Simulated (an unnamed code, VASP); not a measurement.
**BN in VASP and in the unnamed code**

File POSCAR:

```
BN
1.0
    2.5050000000      0.0000000000      0.0000000000
   -1.2525000000      2.1693936365      0.0000000000
    0.0000000000      0.0000000000     28.0000000000
B N
1 1
Direct
    0.3333333333      0.6666666667      0.5127500000
    0.6666666667      0.3333333333      0.4872500000
```

The input INCAR.step1:

```
PREC = Accurate
ENCUT = 520
ISMEAR = 0
SIGMA = 0.02
LREAL = F
LASPH = T
NELM = 100
LDIPOL = T
IDIPOL = 3
DIPOL = 0.5 0.5 0.500
NBANDS = 11
GGA = PE
ALGO = Normal
EDIFF = 1E-4
LWAVE = T
LCHARG = F
```

File INCAR.step2:

```
PREC = Accurate
ENCUT = 520
EDIFF = 1E-6
ISMEAR = 0
SIGMA = 0.02
LREAL = F
LASPH = T
NELM = 100
ALGO = Normal
ISIF = 2
LWAVE = F
LCHARG = F
LDIPOL = T
IDIPOL = 3
DIPOL = 0.5 0.5 0.500
METAGGA = R2SCAN
LMIXTAU = T
NBANDS = 11
ISTART = 1
```

KPOINTS

```
Automatic mesh
0
Gamma
  12 12 1
```

Input for the unnamed code:

```yaml
crystal:
  lattice:
    - [2.505, 0.0, 0.0]
    - [-1.2525, 2.1693936365, 0.0]
    - [0.0, 0.0, 28.0]
  atoms:
    - { symbol: B, position: [0.3333333333, 0.6666666667, 0.51275] }
    - { symbol: "N", position: [0.6666666667, 0.3333333333, 0.48725] }
  periodic: [true, true, false]
basis:
  ecutwfc: 500
kpoints:
  mp_grid: { grid: [12, 12, 1] }
hamiltonian:
  xc: r2scan
scf:
  occupations: { method: gaussian, width: 0.02 }
output:
  forces: true
  stress: true
  eigenvalues: true
```

Alike in both runs: task single point; functional r2SCAN; k mesh 12 × 12 × 1; occupations gaussian, width 0.02 eV; no spin polarisation.

```csv
,VASP,unnamed code
version,VASP 6.6.1,unnamed code
potentials or method,"VASP PAW PBE potentials, release 64 (B, N)","scalar-relativistic, plane waves, PAW"
plane-wave cutoff (eV),520,500
valence electrons in the cell,8,8
```

The unnamed code gave:

| Property | Result |
| --- | --- |
| gap on the k mesh at the Fermi level (eV) | none |
| rms of the force components (eV/Å) | 6.049 |
| work function, face that differs most (eV) | 6.32 |

What did VASP give for the same quantities?

gap on the k mesh at the Fermi level (eV): none; rms of the force components (eV/Å): 6.030; work function, face that differs most (eV): 6.33.

Atom by atom the forces differ by 0.019 eV/Å (rms over components). A gap of «none» marks a metal or a gap that the smearing closes. With one functional, cell and mesh, what is left measures potentials, basis and numerics.

Caveats: the PAW data sets were made with another functional, which shifts forces and pressure a little (VASP).

Time and hardware:

- unnamed code: 2.8 s of wall time on 4 threads of an Arm Neoverse V1, started by `dft run input.yaml --threads 4 --pin off --max-ram 12288MiB --backend cpu --events-out ev --progress --plain --runs-dir out`.

Each time is that of a single run on a shared host, so it is rough. A time includes anything else that the run computed. The unnamed code was a development build. These times show the scale of the cost.
